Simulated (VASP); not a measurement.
# AlAs (F-43m) in VASP: notebook

Aim: see how the results for AlAs move with the level of theory and the settings. Levels: r2SCAN, LDA. Tasks: relaxation of cell and atoms.

Program: VASP 6.6.1. These are calculated values, not measurements. Logs are shortened: lines on timing, memory, paths and dates and some standing lists are left out, and cuts for length are marked.

## 1. Starting point

Symmetry: F-43m, No. 216, cubic system. The conventional cell has a = 5.676 Å, b = 5.676 Å, c = 5.676 Å, α = 90.00°, β = 90.00°, γ = 90.00°. Al (site symmetry -43m) has 4 As at 2.46 Å as nearest neighbours. Around As (site symmetry -43m) lie 4 Al at 2.46 Å.

The cell was built by a generator and needn't be a form met in nature.

## 2. Relaxation of cell and atoms, r2SCAN

File INCAR:

```
ALGO = Normal
EDIFF = 1E-7
EDIFFG = -0.005
ENCUT = 600
IBRION = 2
ISIF = 3
ISMEAR = 0
LASPH = True
LCHARG = False
LMIXTAU = True
LREAL = False
LWAVE = False
METAGGA = R2SCAN
NELM = 80
NSW = 90
PREC = Accurate
SIGMA = 0.03
```

File KPOINTS:

```
k-points
0
Gamma
  10 10 10
```

File POSCAR:

```
AlAs                                    
1.0
    0.0000000000      2.8380598522      2.8380598522
    2.8380598522     -0.0000000000      2.8380598522
    2.8380598522      2.8380598522      0.0000000000
  Al              As            
     1     1
Direct
     0.0000000000000000    0.0000000000000000    0.0000000000000000
     0.2500000000000000    0.2500000000000000    0.2500000000000000
```

Potentials or basis: VASP PAW PBE potentials, release 64 (Al, As).

The run is started by

```
> cat potpaw_PBE.64/Al/POTCAR potpaw_PBE.64/As/POTCAR > POTCAR
> mpirun -np 1 vasp_std > vasp.out
```

OUTCAR:

```text
EDIFF = 1E-7
   EDIFFG = -0.005
   ENCUT = 600
   IBRION = 2
   ISIF = 3
   ISMEAR = 0
   LASPH = True
   LREAL = False
   METAGGA = R2SCAN
   NELM = 80
   NSW = 90
   PREC = Accurate

 ion  position               nearest neighbor table
   1  0.000  0.000  0.000-   2 2.46   2 2.46   2 2.46   2 2.46
   2  0.250  0.250  0.250-   1 2.46   1 2.46   1 2.46   1 2.46

  LATTYP: Found a face centered cubic cell.
 ALAT       =     5.6761197044

  Lattice vectors:

 A1 = (   0.0000000000,   2.8380598522,   2.8380598522)
 A2 = (   2.8380598522,   0.0000000000,   2.8380598522)
 A3 = (   2.8380598522,   2.8380598522,   0.0000000000)

Analysis of symmetry for initial positions (statically):
=====================================================================
 Subroutine PRICEL returns:
 Original cell was already a primitive cell.

 Routine SETGRP: Setting up the symmetry group for a
 face centered cubic supercell.

 Subroutine GETGRP returns: Found 24 space group operations
 (whereof 24 operations were pure point group operations)
 out of a pool of 48 trial point group operations.

The static configuration has the point symmetry T_d .

Analysis of symmetry for dynamics (positions and initial velocities):
=====================================================================
 Subroutine PRICEL returns:
 Original cell was already a primitive cell.

 Routine SETGRP: Setting up the symmetry group for a
 face centered cubic supercell.

 Subroutine GETGRP returns: Found 24 space group operations
 (whereof 24 operations were pure point group operations)
 out of a pool of 48 trial point group operations.

The dynamic configuration has the point symmetry T_d .

 Subroutine INISYM returns: Found 24 space group operations
 (whereof 24 operations are pure point group operations),
 and found     1 'primitive' translations

----------------------------------------------------------------------------------------

                                     Primitive cell

  volume of cell :      45.7188

  direct lattice vectors                    reciprocal lattice vectors
     0.000000000  2.838059852  2.838059852    -0.176176693  0.176176693  0.176176693
     2.838059852  0.000000000  2.838059852     0.176176693 -0.176176693  0.176176693
     2.838059852  2.838059852  0.000000000     0.176176693  0.176176693 -0.176176693

  length of vectors
     4.013622734  4.013622734  4.013622734     0.305146984  0.305146984  0.305146984

  position of ions in fractional coordinates (direct lattice)
     0.000000000  0.000000000  0.000000000
     0.250000000  0.250000000  0.250000000

  ion indices of the primitive-cell ions
   primitive index   ion index
                 1           1
                 2           2

----------------------------------------------------------------------------------------

 KPOINTS: k-points

Automatic generation of k-mesh.
 Grid dimensions read from file:
 generate k-points for:   10   10   10

 Generating k-lattice:

  Cartesian coordinates                     Fractional coordinates (reciprocal lattice)
    -0.017617669  0.017617669  0.017617669     0.100000000  0.000000000  0.000000000
     0.017617669 -0.017617669  0.017617669     0.000000000  0.100000000  0.000000000
     0.017617669  0.017617669 -0.017617669     0.000000000  0.000000000  0.100000000

  Length of vectors
     0.030514698  0.030514698  0.030514698

  Shift w.r.t. Gamma in fractional coordinates (k-lattice)
     0.000000000  0.000000000  0.000000000

 Subroutine IBZKPT returns following result:
 ===========================================

 Found     47 irreducible k-points:

 Following reciprocal coordinates:
            Coordinates               Weight
  0.000000  0.000000  0.000000      1.000000
  0.100000  0.000000  0.000000      8.000000
  0.200000  0.000000  0.000000      8.000000
  0.300000  0.000000  0.000000      8.000000
  0.400000  0.000000  0.000000      8.000000
  0.500000  0.000000  0.000000      4.000000
[... 16 lines left out ...]
  0.300000  0.300000  0.000000      6.000000
  0.400000  0.300000  0.000000     24.000000
 [... further k-points ...]
   k-points           NKPTS =     47   k-points in BZ     NKDIM =     47   number of bands    NBANDS=      8
   number of dos      NEDOS =    301   number of ions     NIONS =      2
   total plane-waves  NPLWV =  32768
   dimension x,y,z NGX =    32 NGY =   32 NGZ =   32
   dimension x,y,z NGXF=    64 NGYF=   64 NGZF=   64
   ions per type =               1   1
   NGX,Y,Z   is equivalent  to a cutoff of  13.25, 13.25, 13.25 a.u.
   NGXF,Y,Z  is equivalent  to a cutoff of  26.51, 26.51, 26.51 a.u.
 SYSTEM =  unknown system
   PREC   = accura    normal or accurate (medium, high low for compatibility)
   ISTART =      0    job   : 0-new  1-cont  2-samecut
   ICHARG =      2    charge: 1-file 2-atom 10-const
   ISPIN  =      1    spin polarized calculation?
   LNONCOLLINEAR =      F non collinear calculations
   LSORBIT =      F    spin-orbit coupling
   LASPH  =      T    aspherical Exc in radial PAW
   ENCUT  =  600.0 eV  44.10 Ry    6.64 a.u.   8.02  8.02  8.02*2*pi/ulx,y,z
   NELM   =     80;   NELMIN=  2; NELMDL= -5     # of ELM steps
   EDIFF  = 0.1E-06   stopping-criterion for ELM
   LREAL  =      F    real-space projection
   EDIFFG = -.5E-02   stopping-criterion for IOM
   NSW    =     90    number of steps for IOM
   IBRION =      2    ionic relax: 0-MD 1-quasi-New 2-CG
   NFREE  =      1    steps in history (QN), initial steepest desc. (CG)
   ISIF   =      3    stress and relaxation
   ISYM   =      2    0-nonsym 1-usesym 2-fastsym
   POTIM  = 0.5000    time-step for ionic-motion
   TEBEG  =    0.0;   TEEND  =   0.0 temperature during run
   PSTRESS=    0.0 pullay stress
   NELECT =       8.0000    total number of electrons
   NUPDOWN=      -1.0000    fix difference up-down
   EMIN   =  10.00;   EMAX   =-10.00  energy-range for DOS
   EFERMI =   0.00;   METHOD = LEGACY
   ISMEAR =     0;   SIGMA  =   0.03  broadening in eV -4-tet -1-fermi 0-gaus
   EFERMI_NEDOS =   21; number of points for ismear=-14 and -15
   IALGO  =     38    algorithm
   IMIX   =      4    mixing-type and parameters
     AMIX     =   0.40;   BMIX     =  1.00
     AMIX_MAG =   1.60;   BMIX_MAG =  1.00
  volume/ion in A,a.u.               =      22.86       154.26
  Fermi-wavevector in a.u.,A,eV,Ry     =   0.915672  1.730369 11.407876  0.838455
  Thomas-Fermi vector in A             =   2.040440
   LORBIT       =      0    0 simple, 1 ext, 2 COOP (PROOUT), +10 PAW based schemes
   METAGGA = R2SCAN    functional components
   LHFCALC =     F    Hartree Fock is set to
   AEXX    =    0.0000 exact exchange contribution
   IVDW    =     0    specifies the selected vdW correction
   LEPSILON=     F    determine dielectric tensor
   LRPA    =     F    only Hartree local field effects (RPA)
 conjugate gradient relaxation of ions
 non-spin polarized calculation
 Gauss-broadening in eV      SIGMA  =   0.03
  energy-cutoff  :      600.00
  volume of cell :       45.72
 maximum number of plane-waves:      1542
   NGX = 17   NGY = 17   NGZ = 17

 number of electron       8.0000001 magnetization

 Free energy of the ion-electron system (eV)
  ---------------------------------------------------
  ext. energy  EPLUGINS =         0.00000000
  ---------------------------------------------------
  free energy    TOTEN  =       -22.69659566 eV

  energy without entropy =      -22.69659566  energy(sigma->0) =      -22.69659566

 E-fermi :   3.7931     XC(G=0):  -9.4172

 val. band max:        3.5959125544   @ k =   0.0000   0.0000   0.0000
 cond. band min:       5.4005758793   @ k =   0.5000   0.5000   0.0000
 fundamental gap:      1.8046633249
 Fermi energy:         3.7931035416

 k-point     1 :       0.0000    0.0000    0.0000
  band No.  band energies     occupation
      1      -8.6773      2.00000
      2       3.5959      2.00000
      3       3.5959      2.00000
      4       3.5959      2.00000
      5       6.2338      0.00000
      6       8.2918      0.00000
      7       8.2918      0.00000
      8       8.2918      0.00000

 k-point     2 :       0.1000    0.0000    0.0000
  band No.  band energies     occupation
      1      -8.5752      2.00000
      2       2.6059      2.00000
      3       3.4874      2.00000
      4       3.4874      2.00000
      5       6.8162      0.00000
      6       8.4899      0.00000
      7       8.4899      0.00000
      8       8.5251      0.00000

 k-point     3 :       0.2000    0.0000    0.0000
  band No.  band energies     occupation
      1      -8.2827      2.00000
      2       0.9825      2.00000
      3       3.2407      2.00000
      4       3.2407      2.00000
      5       6.8525      0.00000
      6       8.8504      0.00000
      7       8.8504      0.00000
      8       9.8031      0.00000

 k-point     4 :       0.3000    0.0000    0.0000
  band No.  band energies     occupation
      1      -7.8522      2.00000
      2      -0.5202      2.00000
      3       2.9879      2.00000
      4       2.9879      2.00000
      5       6.5393      0.00000
      6       8.9269      0.00000
      7       8.9269      0.00000
      8      11.3489      0.00000

 k-point     5 :       0.4000    0.0000    0.0000
  band No.  band energies     occupation
      1      -7.4133      2.00000
      2      -1.6323      2.00000
      3       2.8125      2.00000
      4       2.8125      2.00000
      5       6.2985      0.00000
      6       8.7762      0.00000
      7       8.7762      0.00000
      8      11.9764      0.00000
[... 177 lines left out ...]
 k-point    22 :      -0.2000    0.2000    0.0000
  band No.  band energies     occupation
      1      -7.7032      2.00000
      2      -0.3178      2.00000
      3       1.3944      2.00000
      4       3.0477      2.00000
      5       7.7615      0.00000
      6       9.1826      0.00000
      7       9.3532      0.00000
      8      10.0474      0.00000

 k-point    23 :       0.3000    0.3000    0.0000
  band No.  band energies     occupation
      1      -7.5610      2.00000
      2      -0.3023      2.00000
      3       1.9342      2.00000
      4       1.9342      2.00000
      5       6.1993      0.00000
      6       7.3168      0.00000
      7      11.7832      0.00000
      8      11.7832      0.00000

 k-point    24 :       0.4000    0.3000    0.0000
  band No.  band energies     occupation
      1      -7.2053      2.00000
      2      -0.9919      2.00000
      3       1.4411      2.00000
      4       1.7501      2.00000
      5       6.1587      0.00000
      6       7.2701      0.00000
      7      11.7566      0.00000
      8      12.1688      0.00000

 [... further k-points ...]
[... 5 lines left out ...]
  --------------------------------------------------------------------------------------
  -------------------------------------------------------------------------------------
  Total        0.0086415      0.0086415      0.0086415     -0.0000000      0.0000000     -0.0000000
  in kB        0.3028336      0.3028336      0.3028336     -0.0000000      0.0000000     -0.0000000
  external PRESSURE =       0.3028336 kB  Pullay stress =       0.0000000 kB

 VOLUME and BASIS-vectors are now :
 -----------------------------------------------------------------------------
  energy-cutoff  :      600.00
  volume of cell :       45.72
      direct lattice vectors                 reciprocal lattice vectors
     0.000000000  2.838059852  2.838059852    -0.176176693  0.176176693  0.176176693
     2.838059852  0.000000000  2.838059852     0.176176693 -0.176176693  0.176176693
     2.838059852  2.838059852  0.000000000     0.176176693  0.176176693 -0.176176693

 POSITION                                       TOTAL-FORCE (eV/Angst)
 -----------------------------------------------------------------------------------
      0.00000      0.00000      0.00000        -0.000000     -0.000000     -0.000000
      1.41903      1.41903      1.41903         0.000000      0.000000      0.000000
 -----------------------------------------------------------------------------------
    total drift:                               -0.000000     -0.000000     -0.000000

  FREE ENERGIE OF THE ION-ELECTRON SYSTEM (eV)
  ---------------------------------------------------
  free  energy   TOTEN  =       -22.6965956612 eV

  energy  without entropy=      -22.6965956612  energy(sigma->0) =      -22.69659566

 reached required accuracy - stopping structural energy minimisation
```

Wall time 54 s (1 thread of Intel Xeon Platinum 8488C (Sapphire Rapids), shared host); peak memory 0.2 GiB.

What came out:

```
Free energy             : -22.6966 eV
Pressure after relaxing : 0.0 GPa
Band gap on the k mesh  : 1.80 eV, indirect (least direct gap 2.64 eV)
```

Final structure:
```
Al As
1.0
     0.00000    2.83806    2.83806
     2.83806    0.00000    2.83806
     2.83806    2.83806    0.00000
Al As
1 1
Direct
  0.00000 0.00000 0.00000
  0.25000 0.25000 0.25000
```

Caveat: the relaxation stopped at its first step, so nothing moved; the PAW data sets were made with another functional, which shifts forces and pressure a little.

## 3. Relaxation of cell and atoms, LDA

This run uses another cell than the first one, of 22.67 Å³/atom, 0.992 times its volume.

File INCAR:

```
PREC = Accurate ; ENCUT = 600
EDIFF = 1E-6 ; ISMEAR = 0
SIGMA = 0.03 ; LREAL = F
LASPH = T ; NELM = 80
ALGO = Normal ; ISIF = 3
LWAVE = F ; LCHARG = F
GGA = CA ; IBRION = 2
NSW = 90 ; EDIFFG = -0.01
```

File KPOINTS:

```
regular mesh
0
Gamma
  10 10 10
```

File POSCAR:

```
AlAs
1.0
    0.0000000000      2.8304000000      2.8304000000
    2.8304000000      0.0000000000      2.8304000000
    2.8304000000      2.8304000000      0.0000000000
Al As
1 1
Direct
    0.0000000000      0.0000000000      0.0000000000
    0.2500000000      0.2500000000      0.2500000000
```

Potentials or basis: VASP PAW LDA potentials, release 64 (Al, As).

The run is started by

```
> cat potpaw_LDA.64/Al/POTCAR potpaw_LDA.64/As/POTCAR > POTCAR
> mpirun -np 1 vasp_std > vasp.out
```

It took 32 s on 1 thread of Intel Xeon Platinum 8375C at 2.90GHz (Ice Lake), shared host; peak memory 0.17 GiB.

Results (log left out):

| Item | Value |
| --- | --- |
| Free energy | -10.5158 eV |
| Relaxed volume | 22.40 Å³/atom |
| Relaxed cell | a = 3.987 Å, b = 3.987 Å, c = 3.987 Å, α = 60.00°, β = 60.00°, γ = 60.00° |
| Space group after relaxing (to 0.05 Å) | F-43m (No. 216) |
| Energy gained by relaxing | 0.8 meV/atom |
| Ionic steps | 3 |
| Pressure after relaxing | 0.0 GPa |
| Band gap on the k mesh | 1.32 eV, indirect (least direct gap 1.98 eV) |

The path:
```tsv
step	energy change (eV)	largest force (eV/Å)	pressure (GPa)	volume (Å³)
1	0.0000	0.0000	-0.90	45.35
2	-0.0011	0.0000	0.49	44.52
3	-0.0016	0.0000	0.00	44.80
```

Final structure:
```cif
data_structure
_symmetry_space_group_name_H-M 'P 1'
_symmetry_Int_Tables_number 1
_cell_length_a 3.9865
_cell_length_b 3.9865
_cell_length_c 3.9865
_cell_angle_alpha 60.000
_cell_angle_beta 60.000
_cell_angle_gamma 60.000
_cell_volume 44.80
loop_
_atom_site_label
_atom_site_type_symbol
_atom_site_fract_x
_atom_site_fract_y
_atom_site_fract_z
_atom_site_occupancy
Al1 Al 0.00000 0.00000 0.00000 1
As1 As 0.25000 0.25000 0.25000 1
```

Levels at points of the mesh, in eV from the valence-band top:
| k point | band 1 | band 2 | band 3 | band 4 | band 5 | band 6 | band 7 | band 8 |
| --- | --- | --- | --- | --- | --- | --- | --- | --- |
| (0.00, 0.00, 0.00) | -11.96 | 0.00 | 0.00 | 0.00 | 1.98 | 4.27 | 4.27 | 4.27 |
| (0.50, 0.00, 0.00) | -10.52 | -5.65 | -0.83 | -0.83 | 2.07 | 4.65 | 4.65 | 7.61 |
| (0.50, 0.50, 0.00) | -9.96 | -5.49 | -2.20 | -2.20 | 1.32 | 2.20 | 10.30 | 10.30 |

## 4. Relaxation of cell and atoms, LDA

This run uses another cell than the first one, of 22.40 Å³/atom, 0.980 times its volume.

File INCAR:

```
PREC = Accurate ; ENCUT = 600
EDIFF = 1E-7 ; ISMEAR = 0
SIGMA = 0.03 ; LREAL = F
LASPH = T ; NELM = 80
ALGO = Normal ; ISIF = 3
LWAVE = F ; LCHARG = F
GGA = CA ; IBRION = 2
NSW = 90 ; EDIFFG = -0.005
```

KPOINTS is that of step 3.

File POSCAR:

```
AlAs                                    
1.0
    0.0000000000      2.8189046163      2.8189046163
    2.8189046163      0.0000000000      2.8189046163
    2.8189046163      2.8189046163     -0.0000000000
  Al              As            
     1     1
Direct
     0.0000000000000000    0.0000000000000000    0.0000000000000000
     0.2500000000000000    0.2500000000000000    0.2500000000000000
```

The run is started by

```
> cat potpaw_LDA.64/Al/POTCAR potpaw_LDA.64/As/POTCAR > POTCAR
> mpirun -np 1 vasp_std > vasp.out
```

Wall time 20 s (1 thread of Intel Xeon Platinum 8375C at 2.90GHz (Ice Lake), shared host); peak memory 0.16 GiB.

It converged, with:

* Free energy: -10.5158 eV
* Pressure after relaxing: 0.0 GPa
* Band gap on the k mesh: 1.32 eV, indirect (least direct gap 1.98 eV)

Final structure:
```xyz
2
Lattice="0.0000 2.8189 2.8189 2.8189 0.0000 2.8189 2.8189 2.8189 0.0000" Properties=species:S:1:pos:R:3 pbc="T T T"
Al    0.0000    0.0000    0.0000
As    1.4095    1.4095    1.4095
```

Levels at points of the mesh, in eV from the valence-band top:
```csv
k point,band 1,band 2,band 3,band 4,band 5,band 6,band 7,band 8
"(0.00, 0.00, 0.00)",-11.96,0.00,0.00,0.00,1.98,4.27,4.27,4.27
"(0.50, 0.00, 0.00)",-10.52,-5.65,-0.83,-0.83,2.07,4.65,4.65,7.61
"(0.50, 0.50, 0.00)",-9.96,-5.49,-2.20,-2.20,1.32,2.20,10.30,10.30
```

Caveat: the relaxation stopped at its first step, so nothing moved. A k mesh can miss the band edges.
